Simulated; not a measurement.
## Pd: the change of pressure and energy above lowest point with volume per atom

Results calculated with a development build, not measured. Equation of state of a cubic crystal from periodic Kohn-Sham density functional theory without spin; pressure of the converged LAPW basis.

Cell of the first row (space group Fm-3m, No. 225):
```
cell vectors (Å)
   0.0000     1.9171     1.9171
   1.9171     0.0000     1.9171
   1.9171     1.9171     0.0000
atoms (fractions of the cell vectors)
Pd  0.00000  0.00000  0.00000
```

Settings of every row: formula Pd; structure type fcc; functional r2SCAN; spin treatment none; k mesh 15x15x15; occupation method fermi-dirac; occupation width 0.1 eV; datasets all-electron LAPW; dirac inner shells no; nucleus point.

| row | volume per atom (Å³) | pressure (GPa) | energy above lowest point (meV/atom) |
| --- | --- | --- | --- |
| 1 | 14.091 | 12.616 | 31.18 |
| 2 | 14.55 | 5.21 | 5.97 |
| 3 | 15.01 | -0.846 | 0 |
| 4 | 15.469 | ? | ? |
| 5 | 15.929 | -9.811 | 32.33 |

Question: what pressure and energy above lowest point should row 4 give?

Worked fit of pressure. Take u = (V_r/V)^(2/3) − 1 with V_r = 14.78 Å³ an atom, which is twice the finite (Eulerian) strain; such expansions in the strain, on which the Birch-Murnaghan equation of state is built, carry the rest volume and the bulk modulus. The shown rows have u = 0.03234, 0.01051, -0.01024, -0.04869. Least squares give pressure = 2.0335 + 293.539 × u + 1033.97 × u² GPa; a straight line predicts inner rows, each left out in turn, worse (root mean square 1.1 against 0.046 GPa). The rows lie off it by 0.008, -0.023, 0.018, -0.003 (root mean square 0.015 GPa). The pressure vanishes at u = -0.0071, or V = 14.94 Å³ an atom, and there the bulk modulus at fixed shape and fractions is B = −V dP/dV = (2/3)(1 + u) dP/du = 185 GPa. The withheld row has u = -0.02992, so the fit gives 2.0335 + 293.539 × (-0.02992) + 1033.97 × (-0.02992)² = -5.824 GPa.

The calculation gave -5.789 GPa. The fit lies 0.035 GPa (0.16 % of the column's range) below it; its largest miss of a shown row is 0.023 GPa.

Worked fit of energy above lowest point. Take u = (V_r/V)^(2/3) − 1 with V_r = 14.78 Å³ an atom, which is twice the finite (Eulerian) strain; such expansions in the strain, on which the Birch-Murnaghan equation of state is built, carry the rest volume and the bulk modulus. The shown rows have u = 0.03234, 0.01051, -0.01024, -0.04869. Least squares give energy above lowest point = 0.868 + 303.41 × u + 19517.3 × u² meV/atom; a straight line predicts inner rows, each left out in turn, worse (root mean square 20 against 0.49 meV/atom). The rows lie off it by 0.09, -0.24, 0.19, -0.03 (root mean square 0.16 meV/atom). The withheld row has u = -0.02992, so the fit gives 0.868 + 303.41 × (-0.02992) + 19517.3 × (-0.02992)² = 9.26 meV/atom.

The calculation gave 9.76 meV/atom. The fit lies 0.50 meV/atom (5.1 % of the value, 1.5 % of the column's range) below it; its largest miss of a shown row is 0.24 meV/atom.
